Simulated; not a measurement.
Mo, hcp: geometry optimisation

Theory: DFT, LDA (PW92), plane waves (420 eV) with PAW, scalar-relativistic. (PAW data from PBE, frozen cores regenerated.)

k-point mesh 13×13×7, Fermi-Dirac smearing 0.1 eV, no spin polarisation. Cell and atoms relax.

Starting structure:

```cif
data_structure
_symmetry_space_group_name_H-M 'P 1'
_symmetry_Int_Tables_number 1
_cell_length_a 2.8039
_cell_length_b 2.8039
_cell_length_c 4.5788
_cell_angle_alpha 90.000
_cell_angle_beta 90.000
_cell_angle_gamma 120.000
_cell_volume 31.18
loop_
_atom_site_label
_atom_site_type_symbol
_atom_site_fract_x
_atom_site_fract_y
_atom_site_fract_z
_atom_site_occupancy
Mo1 Mo 0.33333 0.66667 0.25000 1
Mo2 Mo 0.66667 0.33333 0.75000 1
```

Question: What cell does the relaxation end in?

Answer: P6_3/mmc with a = 2.719 Å, c = 4.784 Å (c/a = 1.759); 15.32 Å³ per atom against 15.59 at the start (-1.7 %).

Question: How much energy does the relaxation gain?

Answer: 24.8 meV per atom.

Run time: the run behind this (2 atoms in its input) took 18 s on 2 threads of Arm Neoverse N1. The host was shared, and the program was a development build.
